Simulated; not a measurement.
Level of theory: DFT PBE, scalar-relativistic, plane waves, PAW. Cutoff 420 eV, Γ-centred meshes of about 0.25 Å⁻¹ or finer for metals and 0.3 Å⁻¹ for insulators (2π included), Gaussian smearing. No spin polarisation.

Structures of InSbO2, relaxed with PBE:

A.

```cif
data_structure
_symmetry_space_group_name_H-M 'P4mm'
_symmetry_Int_Tables_number 99
_cell_length_a 3.8088
_cell_length_b 3.8088
_cell_length_c 5.0462
_cell_angle_alpha 90.000
_cell_angle_beta 90.000
_cell_angle_gamma 90.000
_cell_volume 73.21
loop_
_atom_site_label
_atom_site_type_symbol
_atom_site_symmetry_multiplicity
_atom_site_Wyckoff_symbol
_atom_site_fract_x
_atom_site_fract_y
_atom_site_fract_z
_atom_site_occupancy
In1 In 1 a 0.00000 0.00000 0.27791 1
Sb1 Sb 1 b 0.50000 0.50000 0.79744 1
O1 O 2 c 0.00000 0.50000 0.99733 1
```

B.

```cif
data_structure
_symmetry_space_group_name_H-M 'P6_3/mmc'
_symmetry_Int_Tables_number 194
_cell_length_a 3.3499
_cell_length_b 3.3499
_cell_length_c 13.6314
_cell_angle_alpha 90.000
_cell_angle_beta 90.000
_cell_angle_gamma 120.000
_cell_volume 132.47
loop_
_atom_site_label
_atom_site_type_symbol
_atom_site_symmetry_multiplicity
_atom_site_Wyckoff_symbol
_atom_site_fract_x
_atom_site_fract_y
_atom_site_fract_z
_atom_site_occupancy
In1 In 2 a 0.00000 0.00000 0.00000 1
Sb1 Sb 2 c 0.33333 0.66667 0.25000 1
O1 O 4 f 0.33333 0.66667 0.08175 1
```

With PBE the energies per atom relative to A are: B −100 meV.

Question: Does r2SCAN, as single points on these cells at 500 eV, keep the order?

Answer: The order stays B < A.

| cell | group | coarse PBE screen (meV/atom, to 10) | PBE, fine mesh (meV/atom) | r2SCAN at the PBE cell (meV/atom) | r2SCAN pressure (GPa) | gap PBE (eV) | gap r2SCAN (eV) |
| --- | --- | --- | --- | --- | --- | --- | --- |
| A | P4mm | 0 | 0 | 0 | -3.9 | 0.51 | 0.75 |
| B | P6_3/mmc | -70 | -100 | -135 | -4.3 | 0.00 | 0.00 |

Energies count from A, gaps are read on the mesh, and pressure is positive in compression.

Weakly bound directions are ill-defined at this level, which has no dispersion term (P4mm), and this can change margins and order among such cells. Spin–orbit coupling, which can matter for Sb, is left out. Kohn–Sham gaps at this level usually fall short of measured ones. The missing spin–orbit coupling can work the other way here. With atoms moved at random, B ended within 5 meV/atom of its own energy, in a cell of lower symmetry. Other cells relaxed within their symmetry can be saddle points.

Wall time of the runs, where recorded: r2SCAN single point (2 runs, 4 to 8 atoms), 14 to 16 s each on one thread; PBE cell relaxation (2 runs, 4 to 8 atoms), 39 to 40 s each on one thread; PBE phonon run, 7.3 min on 3 threads. They ran on AMD EPYC 9R45 (Zen 5). Launch command of the longest: `dft run input.yaml --threads 3 --pin off --max-ram 7680MiB --backend cpu --events-out ev --progress --plain --runs-dir out`. This isn't a like-for-like benchmark. The hosts were shared, so the times are rough. The program was a development build.
